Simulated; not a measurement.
## TlCrF4: rattling a relaxed structure

The cell was found from a structure generator's guess, not taken from experiment.

Level of theory: DFT PBE, scalar-relativistic, plane waves, PAW. Settings: cutoff 420 eV, Γ-centred mesh 6×6×8 on the computed 6-atom cell, Gaussian smearing of 0.02 eV; collinear spin from starting moments 2.6 0.0 0.0 0.0 0.0 0.0 μB.

The cell below (6 atoms, space group Cmmm (No. 65)) is relaxed within its symmetry.

```
Cr Tl F
1.0
     4.08842   -4.15468    0.00000
     4.08842    4.15468    0.00000
     0.00000    0.00000    3.14989
Cr Tl F
1 1 4
Direct
  0.50000 0.50000 0.50000
  0.00000 0.00000 0.00000
  0.27046 0.27046 0.50000
  0.72954 0.72954 0.50000
  0.35171 0.64829 0.00000
  0.64829 0.35171 0.00000
```

For the test a repeat of it with 12 atoms (edges 3.15, 5.83, 11.66 Å) was strained at random (σ = 1.5 % a component), the atoms were moved at random (σ = 0.10 Å), and all was relaxed again on a coarse 4×2×1 mesh (in the run’s order of axes) with 0.10 eV smearing, with no symmetry imposed.

No dispersion correction is applied, so the spacing and binding between layers, chains or molecules are poorly described. Spin–orbit coupling, which can matter for Tl, is left out. No Hubbard U is applied to the 3d shell of Cr. Another magnetic order may lie lower.

**Question.** What happens?

**Answer.** It returns, within 1 meV/atom of the unmoved cell on that mesh and with the same symmetry when read at 0.1 Å (P-1 at 0.01 Å, so small strains and shifts remain). No instability shows in this cell; modes of other wave vectors, which need another repeat, aren't tested.

Wall time of the runs, where recorded: PBE single point (12 atoms), 9.5 s; PBE cell relaxation (2 runs, 6 to 12 atoms), 61 to 96 s each. They ran on one thread of Intel Xeon 6975P-C (Granite Rapids). Launch command: `dft run input.yaml --threads 1 --pin off --max-ram 2560MiB --backend cpu --events-out ev --progress --plain --runs-dir out`. Each time covers all that its run computed. The hosts were shared, and the program was a development build.
